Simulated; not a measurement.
**Field gradients at the nuclei in SnO2 at a changed volume**

The cell is a refined structure from the COD, relaxed with PBE at fixed cell and then changed (volume scaled by 0.98, ions relaxed).

```cif
data_SnO2
_symmetry_space_group_name_H-M 'P4_2/mnm'
_symmetry_Int_Tables_number 136
_cell_length_a 4.7062
_cell_length_b 4.7062
_cell_length_c 3.1651
_cell_angle_alpha 90.000
_cell_angle_beta 90.000
_cell_angle_gamma 90.000
loop_
_atom_site_label
_atom_site_type_symbol
_atom_site_symmetry_multiplicity
_atom_site_Wyckoff_symbol
_atom_site_fract_x
_atom_site_fract_y
_atom_site_fract_z
Sn Sn 2 a 0.0000 0.0000 0.0000
O O 4 f 0.3051 0.3051 0.0000
```

One atom of each set is listed.

Computed with an electronic-structure code: DFT, PBE, plane waves and PAW, scalar-relativistic, 420 eV cutoff, Γ-centred 7×7×9 k-points, Fermi–Dirac smearing 0.02 eV.

V_zz is the principal component of the electric field gradient with the largest magnitude, η = (V_xx − V_yy)/V_zz and C_Q = eQV_zz/h.

¹⁷O: I = 5/2, Q = -25.58 mb. Quadrupole moments are those of Pyykkö's year-2017 table.

```
site  atoms          first shell  V_xx, V_yy, V_zz (10²¹ V/m²)     η  C_Q (MHz)
  Sn      2   6 O at 2.03–2.05 Å            -1.74, -4.22, 5.96  0.42          –
   O      4  3 Sn at 2.03–2.05 Å            4.42, 5.91, -10.33  0.14       6.39
```

At O V_zz stands upright on the plane through its three neighbours (within 1°).

Sn has no stable isotope with a ground-state quadrupole moment in the table, so no C_Q is given.

Without spin–orbit coupling (the program notes it for Sn) the gradients can shift by some per cent, and by up to a factor of two, as the program warns. At this changed cell the PBE pressure is 16 GPa.

The relaxation (2 steps) took 11 s of wall time (9.5 s of CPU time) and 0.45 GiB at its peak, on 1 thread of Intel Xeon 6975P-C (Granite Rapids) (x86_64; 16 cores open to the job, memory cap 3.0 GiB, no GPU), a shared host with a load of 2.1 a core.
